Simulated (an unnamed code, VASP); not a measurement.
**Two plane-wave programs on Ni**

File INCAR:

```
SYSTEM = Ni
PREC = Accurate ; ENCUT = 520
EDIFF = 1E-7 ; ISMEAR = -1
SIGMA = 0.1 ; LREAL = .False.
LASPH = .True. ; NELM = 100
ALGO = Fast ; ISIF = 2
LWAVE = .False. ; LCHARG = .False.
GGA = RE ; NBANDS = 22
```

KPOINTS

```
regular mesh
0
Gamma
  12 12 17
  0 0 0
```

Contents of POSCAR:

```
Ni
1.0
    4.1759195843      0.0000000000      0.0000000000
   -2.0879597921      3.6164524442      0.0000000000
    0.0000000000      0.0000000000      2.5133700813
Ni
3
Direct
    0.0000000000      1.0000000000      0.0000000000
    0.3333333333      0.6666666667      0.5000000000
    0.6666666667      0.3333333333      0.5000000000
```

Input for the unnamed code:

```yaml
crystal:
  lattice:
    - [4.1759195843, 0.0, 0.0]
    - [-2.0879597921, 3.6164524442, 0.0]
    - [0.0, 0.0, 2.5133700813]
  atoms:
    - { symbol: Ni, position: [0.0, 1.0, 0.0] }
    - { symbol: Ni, position: [0.3333333333, 0.6666666667, 0.5] }
    - { symbol: Ni, position: [0.6666666667, 0.3333333333, 0.5] }
hamiltonian:
  xc: revpbe
  pseudopotentials:
    kind: paw
    paw:
      Ni: "pseudopotentials/Ni.paw"
basis:
  ecutwfc: 420
  fft_grid_basis: typed
kpoints:
  mp_grid: { grid: [12, 12, 17], shift: [0, 0, 0] }
magnetization:
  spin_polarized: false
scf:
  occupations: { method: fermi_dirac, width: 0.1 }
output:
  stress: true
  write_density: true
  write_potential: true
  elf: true
  volumetric_format: npy
```

Alike in both runs: task single point; functional revPBE; k mesh 12 × 12 × 17; occupations fermi-dirac, width 0.1 eV; no spin polarisation.

|  | VASP | unnamed code |
| --- | --- | --- |
| version | VASP 6.6.1 | unnamed code |
| potentials or method | VASP PAW PBE potentials, release 64 (Ni) | plane waves (420 eV) with PAW, scalar-relativistic |
| plane-wave cutoff (eV) | 520 | 420 |
| valence electrons in the cell | 30 | 54 |

|  | VASP | unnamed code | unnamed code less VASP |
| --- | --- | --- | --- |
| pressure (GPa) | -14.9 | -15.3 | -0.38 |
| largest component of the traceless stress (GPa) | 0.31 | 0.37 | +0.057 |

The two sets of potentials don't hold the same shells in valence.

Caveats: the PAW data sets were made with another functional, which shifts forces and pressure a little (VASP); the run has no spin polarisation. Spin polarisation is off, so any magnetic state and its effect on volume and gap are missing.
